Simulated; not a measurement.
## CrNiSe2: reading a single point

```xyz
4
Lattice="3.6018 -0.0154 -0.0024 -1.8143 3.1028 0.0091 -1.8099 1.0568 6.8864" Properties=species:S:1:pos:R:3 pbc="T T T"
Se   -1.7554    3.0923    2.9067
Cr    1.7664    1.0271    1.4378
Ni   -1.8128    3.1176    5.6512
Se   -0.0250    0.0314    0.0832
```

The numbers come from plane-wave PAW DFT: PBE, spin-orbit coupling, 420 eV, 6×6×3 (shifted by 0.5, 0, 0 steps) k points, fermi-dirac occupations (width 0.1 eV). Nothing was relaxed.

Magnetic state (reached from a saved solution, and it need not be the lowest): Cr2 along (-0.83, 0.55, 0.07), Ni3 along (0.83, -0.56, -0.07).

(1) How is the charge shared?

(2) Where is the largest force?

(3) What does the stress say?

(4) How large are the moments?

(5) What happens at the Fermi level?

Origin: a cell with a point defect, so it need not be a known compound. Caveats: the k mesh is coarse if the cell is a metal; atoms or cell far from equilibrium; the SCF threshold is loose for a stress.

Results:

(1) Bader charges in e: Cr +1.03, Ni +0.33, Se -0.74 to -0.62. In the mean Cr gives up most and Se takes most.

(2) The largest is on Se4: 2.63 eV/Å, components (-0.06, -0.11, -2.63). It makes 59° with the line to a nearest neighbour, Ni3 at 2.42 Å.

(3) The pressure is 0.0 GPa (compression positive), so with the atoms held at these fractions the cell is close to zero pressure; the forces are large, so a full relaxation may end otherwise. The principal stresses -1.0, -0.5, 1.4 GPa differ, so its shape would change too.

(4) Cr2 2.79, Ni3 0.44 μB of spin moment in Bader basins; net size 2.17 μB a cell.

(5) It is a metal, with about 3 states/eV a cell as the mean within 0.25 eV of the Fermi level, mostly Ni d (48 %), Cr d (26 %) and Se p (20 %).

Time and hardware: the run behind this (4 atoms in its input) took 2.1 min of wall time on 2 threads (processor not recorded). The program was a development build.
